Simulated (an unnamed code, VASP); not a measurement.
# Two plane-wave programs on ZnS

```
Zn S
1.0
     3.88609    0.00000    0.00000
    -1.94304    3.36545    0.00000
     0.00000    0.00000   24.73887
Zn S
1 1
Direct
  0.33333 0.66667 0.37329
  0.66667 0.33333 0.37329
```

Alike in both runs: functional PBE; k mesh 6 × 6 × 1; occupations gaussian, width 0.02 eV; no spin polarisation.

The unnamed code relaxed the structure, and its values are those at the end. VASP's run is a single point on that final structure, the one shown.

|  | VASP | unnamed code |
| --- | --- | --- |
| version | VASP 6.6.1 | unnamed code |
| potentials or method | VASP PAW PBE potentials, release 64 (Zn, S) | scalar-relativistic, plane waves, PAW |
| plane-wave cutoff (eV) | 520 | 420 |
| valence electrons in the cell | 18 | 18 |

```tsv
	VASP	unnamed code	unnamed code less VASP
gap on the k mesh at the Fermi level (eV)	2.55	2.55	-0.003
least direct gap on the mesh (eV)	2.55	2.55	-0.003
```

The unnamed code warned: «structure_snapped_to_symmetry».

A hybrid or GW would open this gap; PBE tends to underestimate it.

Cost of the runs:

- unnamed code: 3.6 s of wall time on 4 threads of an Arm Neoverse V1, started by `dft run input.yaml --threads 4 --pin off --max-ram 11264MiB --backend cpu --events-out ev --progress --plain --runs-dir out`.

Each run was timed once on a shared host, so it is rough. The unnamed code's time covers its whole relaxation, of 2 steps. The unnamed code was a development build.
